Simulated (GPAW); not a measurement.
Crystal: CeO.

```
Ce O
1.0
     5.77619    0.00000    0.00000
     0.00000    2.88810    0.00000
     0.00000    0.00000    2.88810
Ce O
2 2
Direct
  0.00000 0.00000 0.00000
  0.50000 0.00000 0.00000
  0.25000 0.50000 0.50000
  0.75000 0.50000 0.50000
```

The cell comes from a database or a generator and needn't be the stable form of this composition.

Base run:

| Item | Value |
| --- | --- |
| Program | GPAW 26.7.0 |
| Functional | PBE |
| Potentials or basis | GPAW PAW data sets (gpaw-data 1.2.1) |
| Cutoff | 600 eV |
| Basis | pw |
| k mesh | 4 × 7 × 7 |
| Occupations | gaussian, width 0.05 eV |
| Spin | collinear spin, antiferromagnetic start |
| Starting moments | [1.0, -1.0, 0.0, 0.0] μB |
| Hubbard terms | Ce f U = 4 eV |

Its results: band gap on the k mesh none (metal or under the smearing width); pressure 46.7 GPa; net moment 0.00 μB per cell; site moments Ce +0.91, -0.91; O -0.00 μB.

Problem. The run is repeated on the same cell with these changes: hubbard terms from Ce f U = 4 eV to Ce f U = 8 eV. What comes out?

Solution. Band gap on the k mesh none (metal or under the smearing width); pressure 50.8 GPa; net moment 0.00 μB per cell; site moments Ce +0.97, -0.97; O -0.00 μB.

Caveats: the cutoff is short for stress and forces, so pressures can be off by a GPa or more; one-centre terms of the f shell are cut off; the magnetic or orbital state may not be the lowest; the pressure on the cell as given is tens of GPa; spin-orbit coupling is left out, which moves the levels of the heavy elements.

Cost: of two timed runs behind this (inputs of 4 atoms), the shorter took 6.2 min of wall time and the longer 6.7 min, on one thread of Intel Xeon at 2.5 GHz (Skylake/Cascade Lake) or Intel Xeon at 2.7 GHz. The hosts were shared with other jobs.
